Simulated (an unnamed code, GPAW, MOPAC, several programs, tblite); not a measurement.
## What each method gives for MoSi2N4 (MoSi2N4-type monolayer)

MoSi2N4 (MoSi2N4-type monolayer), relaxed with r2SCAN in the unnamed code, was computed with several methods. In-plane lattice: a = 2.893 Å, b = 2.893 Å, γ = 120.0°; thickness between the outer nuclei 6.95 Å. Around Mo lie 6 N at 2.08 Å and 6 Mo at 2.89 Å; around N lie 1 Si at 1.74 Å and 3 Mo at 2.08 Å; around Si lie 4 N at 1.74 Å; around N lie 3 Si at 1.74 Å. Note: simulated data, non-magnetic, for a generated structure that need not be the stable one.

```cif
data_structure
_symmetry_space_group_name_H-M 'P 1'
_symmetry_Int_Tables_number 1
_cell_length_a 2.8930
_cell_length_b 2.8930
_cell_length_c 37.6741
_cell_angle_alpha 90.000
_cell_angle_beta 90.000
_cell_angle_gamma 120.000
_cell_volume 273.07
loop_
_atom_site_label
_atom_site_type_symbol
_atom_site_fract_x
_atom_site_fract_y
_atom_site_fract_z
_atom_site_occupancy
Mo1 Mo 0.00000 0.00000 0.34506 1
N1 N 0.33333 0.66667 0.37811 1
N2 N 0.33333 0.66667 0.31202 1
Si1 Si 0.33333 0.66667 0.42417 1
Si2 Si 0.33333 0.66667 0.26596 1
N3 N 0.66667 0.33333 0.43732 1
N4 N 0.66667 0.33333 0.25281 1
```
Periodic in the plane only; c spans the vacuum.

Gaps and times are for a single point on this cell. Times are rough, from shared hosts (Arm Neoverse V2), and each method has its own mesh and cell size. PM6 (MOPAC), PM7 (MOPAC), GFN1-xTB (tblite), GFN2-xTB (tblite) treat a cluster of cells at its zone centre, which samples few k points: where these miss a band edge, the gap comes out too large for that reason alone. Gaps from k meshes are read at a limited set of points (mesh, symmetry points, PBE's band edges), so each method's own least gap may be somewhat smaller. xTB and the PM methods were fitted mostly to molecules, and can miss a solid's gap by electronvolts. GLLB-SC's gap includes the derivative discontinuity. d marks a direct gap, i an indirect one (no mark: not told apart).

| method | kind | gap (eV) | atoms computed | processor time |
| --- | --- | --- | --- | --- |
| light PBE (260 eV, its own mesh) | light plane-wave | 1.81 i | 7 | 4.7 s |
| GFN1-xTB (tblite) | tight binding | 1.93 | 112 | – |
| GFN2-xTB (tblite) | tight binding | 1.76 | 112 | – |
| PBE | semilocal | 1.80 i | 7 | 18 s |
| PM7 (MOPAC) | semi-empirical | 2.46 | 112 | – |
| r2SCAN | semilocal | 1.89 i | 7 | 41 s |
| GLLB-SC (GPAW) | model potential | 2.40 | 7 | – |
| PM6 (MOPAC) | semi-empirical | 5.34 | 112 | – |

Against r2SCAN (1.89 eV) the nearest gap at the points sampled is that of GFN1-xTB (tblite) (+0.05 eV) and the farthest that of PM6 (MOPAC) (+3.45 eV). r2SCAN is only a yardstick of convenience: semilocal gaps usually lie below measured ones, which GLLB-SC and hybrids aim to mend.

Spin-orbit coupling is left out.
